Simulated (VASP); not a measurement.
# Zn2SnN2 (P-6m2) in VASP: single point with PBE

Aim: the single point of Zn2SnN2 with PBE.

Everything below comes from runs of VASP 6.6.1. Logs are shortened: lines on timing, memory, paths and dates and some standing lists are left out, and cuts for length are marked.

## Step 1: The structure

It takes space group P-6m2 (No. 187, hexagonal). Conventional cell: a = 3.378 Å, b = 3.378 Å, c = 8.311 Å, α = 90.00°, β = 90.00°, γ = 120.00°. Zn (site symmetry 3m) has 3 N at 1.97 Å as nearest neighbours. Sn (site symmetry -6m2) has 2 N at 2.20 Å as nearest neighbours. N (site symmetry 3m) is surrounded by 3 Zn at 1.97 Å and 1 Sn at 2.20 Å.

The cell was built by a generator and needn't be a form met in nature.

## Step 2: Single point, PBE

Contents of INCAR:

```
PREC     = Normal         # precision mode
ENCUT    = 520            # plane-wave cutoff, eV
EDIFF    = 1E-5           # SCF threshold, eV
ISMEAR   = 0              # smearing method
SIGMA    = 0.15           # smearing width, eV
LREAL    = Auto         
LASPH    = T              # aspherical terms in the spheres
NELM     = 80             # most SCF steps
ALGO     = Fast           # electronic algorithm
ISIF     = 2              # what is computed and relaxed
LWAVE    = F              # write WAVECAR
LCHARG   = F              # write CHGCAR
GGA      = PE             # functional
NBANDS   = 59             # bands
```

Contents of KPOINTS:

```
regular mesh
0
Gamma
  8 8 3
```

Contents of POSCAR:

```
Zn2SnN2
1.0
    3.3784090000      0.0000000000      0.0000000000
   -3.3784100000      5.8515760000      0.0000000000
    0.0000000000      0.0000000000      8.3110000000
Zn Sn N
4 2 4
Direct
    0.6666670000      0.1666665000      0.2991900000
    0.6666670000      0.6666665000      0.2991900000
    0.6666670000      0.1666665000      0.7008100000
    0.6666670000      0.6666665000      0.7008100000
    0.3333330000      0.3333335000      0.0000000000
    0.3333330000      0.8333335000      0.0000000000
    0.3333330000      0.3333335000      0.2651870000
    0.3333330000      0.8333335000      0.2651870000
    0.3333330000      0.3333335000      0.7348130000
    0.3333330000      0.8333335000      0.7348130000
```

Potentials or basis: VASP PAW PBE potentials, release 64 (Zn, Sn_d, N).

On the command line:

```bash
$ cat potpaw_PBE.64/Zn/POTCAR potpaw_PBE.64/Sn_d/POTCAR potpaw_PBE.64/N/POTCAR > POTCAR
$ mpirun -np 1 vasp_std > vasp.out
```

OUTCAR:

```text
PREC = Normal
   ENCUT = 520
   EDIFF = 1E-5
   ISMEAR = 0
   LREAL = Auto
   LASPH = T
   NELM = 80
   ISIF = 2
   GGA = PE

 ion  position               nearest neighbor table
   1  0.667  0.167  0.299-   7 1.97   8 1.97   7 1.97   5 3.16   6 3.16   5 3.16
   2  0.667  0.667  0.299-   8 1.97   7 1.97   8 1.97   6 3.16   5 3.16   6 3.16
   3  0.667  0.167  0.701-   9 1.97  10 1.97   9 1.97   5 3.16   6 3.16   5 3.16
   4  0.667  0.667  0.701-  10 1.97   9 1.97  10 1.97   6 3.16   5 3.16   6 3.16
   5  0.333  0.333  0.000-   7 2.20   9 2.20   1 3.16   3 3.16   2 3.16   4 3.16   3 3.16   1 3.16
                             6 3.38   6 3.38   6 3.38   6 3.38
   6  0.333  0.833  0.000-   8 2.20  10 2.20   2 3.16   4 3.16   1 3.16   3 3.16   2 3.16   4 3.16
                             5 3.38   5 3.38   5 3.38   5 3.38
   7  0.333  0.333  0.265-   1 1.97   2 1.97   1 1.97   5 2.20
   8  0.333  0.833  0.265-   2 1.97   1 1.97   2 1.97   6 2.20
   9  0.333  0.333  0.735-   3 1.97   4 1.97   3 1.97   5 2.20
  10  0.333  0.833  0.735-   4 1.97   3 1.97   4 1.97   6 2.20

  LATTYP: Found a simple orthorhombic cell.
 ALAT       =     3.3784090000
 B/A-ratio  =     1.7320507967
 C/A-ratio  =     2.4600337023

  Lattice vectors:

 A1 = (   3.3784090000,   0.0000000000,   0.0000000000)
 A2 = (  -0.0000010000,   5.8515760000,   0.0000000000)
 A3 = (   0.0000000000,   0.0000000000,   8.3110000000)

Analysis of symmetry for initial positions (statically):
=====================================================================
 Subroutine PRICEL returns following result:

  LATTYP: Found a hexagonal cell.
 ALAT       =     3.3784090000
 C/A-ratio  =     2.4600337023

  Lattice vectors:

 A1 = (   3.3784090000,   0.0000000000,   0.0000000000)
 A2 = (  -1.6892050000,   2.9257880000,   0.0000000000)
 A3 = (   0.0000000000,   0.0000000000,   8.3110000000)

   2 primitive cells build up your supercell.

 Routine SETGRP: Setting up the symmetry group for a
 simple orthorhombic supercell.

 Subroutine GETGRP returns: Found  4 space group operations
 (whereof  4 operations were pure point group operations)
 out of a pool of  8 trial point group operations.

The static configuration has the point symmetry C_2v.

Analysis of symmetry for dynamics (positions and initial velocities):
=====================================================================
 Subroutine PRICEL returns following result:

  LATTYP: Found a hexagonal cell.
 ALAT       =     3.3784090000
[... 132 lines left out ...]
   TEBEG  =    0.0;   TEEND  =   0.0 temperature during run
   PSTRESS=    0.0 pullay stress
   NELECT =      96.0000    total number of electrons
   NUPDOWN=      -1.0000    fix difference up-down
   EMIN   =  10.00;   EMAX   =-10.00  energy-range for DOS
   EFERMI =   0.00;   METHOD = LEGACY
   ISMEAR =     0;   SIGMA  =   0.15  broadening in eV -4-tet -1-fermi 0-gaus
   EFERMI_NEDOS =   21; number of points for ismear=-14 and -15
   IALGO  =     68    algorithm
   IMIX   =      4    mixing-type and parameters
     AMIX     =   0.40;   BMIX     =  1.00
     AMIX_MAG =   1.60;   BMIX_MAG =  1.00
  volume/ion in A,a.u.               =      16.43       110.88
  Fermi-wavevector in a.u.,A,eV,Ry     =   1.368629  2.586334 25.485696  1.873146
  Thomas-Fermi vector in A             =   2.494576
   LORBIT       =      0    0 simple, 1 ext, 2 COOP (PROOUT), +10 PAW based schemes
   GGA     = PE    functional components
   LHFCALC =     F    Hartree Fock is set to
   AEXX    =    0.0000 exact exchange contribution
   IVDW    =     0    specifies the selected vdW correction
   LEPSILON=     F    determine dielectric tensor
   LRPA    =     F    only Hartree local field effects (RPA)
 non-spin polarized calculation
 RMM-DIIS sequential band-by-band and
 Gauss-broadening in eV      SIGMA  =   0.15
  energy-cutoff  :      520.00
  volume of cell :      164.30
 maximum number of plane-waves:      4448
   NGX = 13   NGY = 25   NGZ = 31

 number of electron      95.9999980 magnetization

 Free energy of the ion-electron system (eV)
  ---------------------------------------------------
  ext. energy  EPLUGINS =         0.00000000
  ---------------------------------------------------
  free energy    TOTEN  =       -42.10733467 eV

  energy without entropy =      -42.09191555  energy(sigma->0) =      -42.09962511

 E-fermi :   3.6409     XC(G=0): -10.1651

 val. band max:        3.6394387873   @ k =   0.0000   0.1250   0.0000
 cond. band min:       3.6870690898   @ k =   0.0000   0.0000   0.3333
 fundamental gap:      0.0476303024
 Fermi energy:         3.6409083451

 k-point     1 :       0.0000    0.0000    0.0000
  band No.  band energies     occupation
      1     -18.0425      2.00000
      2     -18.0002      2.00000
      3     -17.9995      2.00000
      4     -17.9669      2.00000
      5     -17.8685      2.00000
      6     -17.8625      2.00000
[... 1477 lines left out ...]
     58       9.6495      0.00000
     59      10.5220      0.00000

 [... further k-points ...]

------------------------ aborting loop because EDIFF is reached ----------------------------------------

  FORCE on cell =-STRESS in cart. coord.  units (eV):
  Direction    XX          YY          ZZ          XY          YZ          ZX
  --------------------------------------------------------------------------------------
  -------------------------------------------------------------------------------------
  Total        0.0990848      0.2549268      0.1505094     -0.0000000      0.0000000      0.0000000
  in kB        0.9662267      2.4859230      1.4676952     -0.0000004      0.0000000      0.0000000
  external PRESSURE =       1.6399483 kB  Pullay stress =       0.0000000 kB

 VOLUME and BASIS-vectors are now :
 -----------------------------------------------------------------------------
  energy-cutoff  :      520.00
  volume of cell :      164.30
      direct lattice vectors                 reciprocal lattice vectors
     3.378409000  0.000000000  0.000000000     0.295997317  0.170894182  0.000000000
    -3.378410000  5.851576000  0.000000000     0.000000000  0.170894132  0.000000000
     0.000000000  0.000000000  8.311000000     0.000000000  0.000000000  0.120322464

 POSITION                                       TOTAL-FORCE (eV/Angst)
 -----------------------------------------------------------------------------------
      1.68921      0.97526      2.48657         0.000000     -0.012934      0.003480
      0.00000      3.90105      2.48657         0.000000     -0.012934      0.003480
      1.68921      0.97526      5.82443         0.000000     -0.012934     -0.003480
      0.00000      3.90105      5.82443         0.000000     -0.012934     -0.003480
     -0.00000      1.95053      0.00000        -0.000000      0.000315      0.000000
     -1.68921      4.87631      0.00000        -0.000000      0.000315      0.000000
     -0.00000      1.95053      2.20397        -0.000000      0.012776     -0.012180
     -1.68921      4.87631      2.20397        -0.000000      0.012776     -0.012180
     -0.00000      1.95053      6.10703        -0.000000      0.012776      0.012180
     -1.68921      4.87631      6.10703        -0.000000      0.012776      0.012180
 -----------------------------------------------------------------------------------
    total drift:                                0.004631      0.000050      0.000000

  FREE ENERGIE OF THE ION-ELECTRON SYSTEM (eV)
  ---------------------------------------------------
  free  energy   TOTEN  =       -42.1073346673 eV

  energy  without entropy=      -42.0919155536  energy(sigma->0) =      -42.09962511
```

Wall time 6 min (1 thread of AMD EPYC 7R13 (Zen 3), shared host); peak memory 0.36 GiB.

What came out:

```yaml
Free_energy: -42.1073 eV
Pressure: 0.2 GPa
Largest_force: 0.018 eV/Å
Band_gap_on_the_k_mesh: none (metal or under the smearing width)
```

Forces in eV/Å, atoms in the order of the input:
```
Zn   0.000 -0.013  0.003
Zn   0.000 -0.013  0.003
Zn   0.000 -0.013 -0.003
Zn   0.000 -0.013 -0.003
Sn   0.000  0.000  0.000
Sn   0.000  0.000  0.000
N    0.000  0.013 -0.012
N    0.000  0.013 -0.012
N    0.000  0.013  0.012
N    0.000  0.013  0.012
```

Levels at points of the mesh, in eV from the Fermi level:
```csv
k point,band 45,band 46,band 47,band 48,band 49,band 50,band 51,band 52
"(0.00, 0.00, 0.00)",-0.12,-0.11,0.07,0.07,0.24,1.94,2.54,3.50
"(0.50, 0.00, 0.00)",-1.90,-1.90,-1.62,-1.62,0.24,0.24,3.50,3.50
"(0.00, 0.50, 0.00)",-0.91,-0.91,-0.79,-0.79,1.43,1.43,3.88,3.88
"(0.50, 0.50, 0.00)",-2.29,-2.29,-0.96,-0.96,0.57,0.57,1.12,1.12
```
